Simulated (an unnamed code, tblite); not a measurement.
CdHgTe2: GFN1-xTB, run from Python

These are simulated results from tblite 0.8.0, not measurements. The cell was built from a prototype and was relaxed with r2SCAN in plane waves (unnamed code). It may be hypothetical. All runs are without spin polarisation.

Space group P-4m2 (No. 115), tetragonal; conventional cell a = 4.648 Å, c = 6.549 Å, 35.38 Å³ an atom. Cd has 4 Te at 2.84 Å; Te has 2 Cd at 2.84 Å and 2 Hg at 2.85 Å; Hg has 4 Te at 2.85 Å.

tblite solves periodic systems at the zone centre alone, so the script builds a cluster of 2×2×2 conventional cells (32 atoms), which folds in a coarse mesh of k points.

run.py reads:

```python
import json
from ase import Atoms
from ase.build import make_supercell
from ase.units import Bohr, GPa, Hartree
from tblite.interface import Calculator

atoms = Atoms(['Cd', 'Te', 'Hg', 'Te'],
              cell=[[4.64832071, 0.0, 0.0], [0.0, 4.64832071, 0.0], [0.0, 0.0, 6.54946353]],
              scaled_positions=[[0.0, 0.0, 0.0], [0.0, 0.5, 0.248862534], [0.5, 0.5, 0.5], [0.5, 0.0, 0.751137466]],
              pbc=True)
cluster = make_supercell(atoms, [[2, 0, 0], [0, 2, 0], [0, 0, 2]])
calc = Calculator('GFN1-xTB', cluster.numbers, cluster.positions / Bohr, lattice=cluster.cell[:] / Bohr, periodic=cluster.pbc)
calc.set('temperature', 0.02 / Hartree)
calc.set('max-iter', 150)
res = calc.singlepoint()
levels = res.get('orbital-energies') * Hartree
nv = round(res.get('orbital-occupations').sum() / 2)
cells = len(cluster) // len(atoms)
out = {'energy_per_cell': res.get('energy') * Hartree / cells, 'homo': levels[nv - 1], 'lumo': levels[nv],
       'stress': (-res.get('virial') * Hartree / cluster.get_volume() / GPa).tolist(), 'charges': res.get('charges')[:len(atoms)].tolist(), 'electrons': 2 * nv / cells}
json.dump(out, open('results.json', 'w'))
for key, value in out.items():
    print(key, value)
```

Command: `python run.py`.

The log:

```
------------------------------------------------------------
  cycle        total energy    energy error   density error
------------------------------------------------------------
      1     -76.01928120534  -7.5850858E+01   5.5294853E-01
      2     -76.09251111410  -7.3229909E-02   2.7502108E-01
      3     -75.90022185481   1.9228926E-01   2.2401478E-01
      4     -76.15685113577  -2.5662928E-01   5.3707436E-02
      5     -76.15573550815   1.1156276E-03   5.9855524E-02
      6     -76.16365647125  -7.9209631E-03   5.0657413E-02
      7     -76.18154339247  -1.7886921E-02   1.7875356E-02
      8     -76.18300341420  -1.4600217E-03   1.3502781E-02
      9     -76.18441650156  -1.4130874E-03   3.1331474E-04
     10     -76.18435602288   6.0478680E-05   2.7692044E-03
     11     -76.18441533938  -5.9316497E-05   4.4614664E-04
     12     -76.18441693358  -1.5942051E-06   4.5564032E-05
     13     -76.18441695156  -1.7972482E-08   9.8961086E-06
------------------------------------------------------------

energy_per_cell -259.13544733876665
homo -8.812983058801592
lumo -8.792583394862957
stress [[1.8712705864153203, -7.469585645016244e-06, -1.1205876685616298e-05], [-7.469585645014928e-06, 1.8712817485781574, -1.1329116654161545e-05], [-1.1205876685586484e-05, -1.1329116654171155e-05, 1.7408859278091033]]
charges [0.3320670880097377, -0.1293717104916338, -0.07340788549567234, -0.1293942153011632]
electrons 16.0
```

The cycle table is in hartree for the whole cluster, and the lines after it are in eV (the energy for one cell). The printed stress is in GPa and positive in compression, and the pressure is its mean diagonal.

GFN1-xTB gives a level spacing of 0.02 eV, too small to call a gap. On the same cell, plane-wave PBE (unnamed code, 6×6×4 k points and the special points) gives no gap at the points read and r2SCAN a gap of 0.28 eV; on shared hosts these took about 11 and 25 core-seconds on the 4-atom cell. Spin-orbit coupling, left out in all these runs, can cut or reorder the gap by tenths of an eV, up to about 1 eV with Pb or Bi.

The same script was run on cells scaled at fixed shape and fractional coordinates:

```csv
volume (Å³/atom),energy (meV/atom),"pressure (GPa, positive in compression)",gap (eV)
31.13,111.1,8.22,0.96
33.26,33.7,3.75,0.30
35.38,0.0,1.83,0.02
37.50,-14.7,0.08,0.00
39.62,-1.8,-1.93,0.00
```

The pressure crosses zero near 37.6 Å³/atom, but the curve is too rough for a fit.

xTB was fitted mostly to molecules, and a small cluster samples few k points, so gaps, pressures and kinks along a curve can be far from a solid's.

Spin-orbit coupling is left out; in compounds of Pb, Bi, Tl or Hg it can lower a gap by up to about 1 eV, split its edges or invert the bands.
